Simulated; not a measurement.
**ReP2Ru: from a trial structure to a relaxed crystal**

The calculation used DFT PBE, scalar-relativistic, plane waves, PAW. Cutoff 420 eV, Γ-centred k mesh, Gaussian smearing, no spin polarisation in the final step.

The start puts ReP2Ru on the sites of a reported NaLi2N cell (P6/mmm, No. 191), with Ru in place of Na, Re in place of N, P in place of Li, at a guessed volume.

```
CELL_PARAMETERS angstrom
3.82755 0.00000 0.00000
-1.91377 3.31475 0.00000
0.00000 0.00000 4.82376
ATOMIC_POSITIONS crystal
Re 0.00000 0.00000 0.00000
P 0.33333 0.66667 0.00000
P 0.66667 0.33333 0.00000
Ru 0.00000 0.00000 0.50000
```

Cell and atoms relax at zero pressure; the relaxation can't lower the symmetry of the start. After a coarse first stage the cell is made exact in the group found at 0.06 Å.

Energies over the elements count from the elements' standard structures at the same level, with no empirical corrections.

**Question.** What does it relax into?

**Answer.** It keeps P6/mmm (No. 191). Conventional cell: a = 4.289 Å, c = 4.837 Å. Re is coordinated by 2 Ru at 2.42 Å and 6 P at 2.48 Å; around P lie 3 Re at 2.48 Å and 3 P at 2.48 Å; Ru has 2 Re at 2.42 Å.

Space group P6/mmm (No. 191). a = 4.289 Å, b = 4.289 Å, c = 4.837 Å, α = 90.00°, β = 90.00°, γ = 120.00°
```csv
atom,site,symmetry,x,y,z
Re,1a,6/mmm,0.0000,0.0000,0.0000
P,2c,-6m2,0.3333,0.6667,0.0000
Ru,1b,6/mmm,0.0000,0.0000,0.5000
```

**Question.** What are its volume, energy, density and gap?

**Answer.** The volume per atom is 19.27 Å³ and the density is 7.52 g/cm³. The energy over the elements is 1.10 eV/atom. The gap on the 12×12×10 mesh is 0 eV (a metal).

The final run used a 12×12×10 mesh on its 4-atom cell and 0.10 eV smearing. For metals, differences of a few meV/atom aren't resolved. Spin–orbit coupling is left out. Symmetry constrained the relaxation, so the result can be a saddle point.

Cost: 3 runs of about 1.3 core-minutes in all, on Arm Neoverse V2 (shared hosts).